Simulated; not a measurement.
All numbers below come from DFT PBE, scalar-relativistic, plane waves, PAW. Settings: cutoff 420 eV, Γ-centred meshes spaced at most about 0.3 Å⁻¹, and about 0.25 Å⁻¹ or finer for metals (2π included), Gaussian smearing. No spin polarisation.

All energies are static (0 K, no zero-point motion).

Problem. Order these relaxed structures of SrAgI3 by energy, lowest first, with the energy over the lowest of them.
A.

```xyz
5
Lattice="5.5259 0.0000 0.0000 0.0000 5.5259 0.0000 0.0000 0.0000 6.7037" Properties=species:S:1:pos:R:3 pbc="T T T"
Sr    0.0000    0.0000    3.3519
Ag    0.0000    0.0000    0.0000
I     2.7630    2.7630    3.3519
I     2.7630    0.0000    0.0000
I     0.0000    2.7630    0.0000
```

B.

```xyz
5
Lattice="6.9851 0.0000 0.0000 -3.4926 6.0493 0.0000 0.0000 0.0000 6.3788" Properties=species:S:1:pos:R:3 pbc="T T T"
Sr    0.0000    0.0000    3.1894
Ag    0.0000    0.0000    0.0000
I     3.4926    0.0000    3.1894
I    -1.7463    3.0247    3.1894
I     1.7463    3.0247    3.1894
```

Solution. A (0 meV/atom), B (390 meV/atom). Forms: A P4/mmm; B P6/mmm. Counting I atoms around Ag and Sr (those within 1.25 times the shortest such distance or 1.15 times the sum of covalent radii, 1.27 where that leaves under three; a plus sign parts nearer from farther groups; the shortest distance is added where it exceeds 1.18 times the sum of covalent radii): A has Sr 4+8, Ag 4; B has Sr 6, Ag 12 from 4.7 Å. Both come from invented guesses. The lowest form computed isn't among them: it has space group Cm (No. 8), 59.1 Å³/atom and lies 0.40 eV/atom below the best shown.

These runs have no spin–orbit coupling, which can matter for I. Cells relaxed within their symmetry can be saddle points. Some types were kept out of the candidates beforehand, so the set may lack a known form.
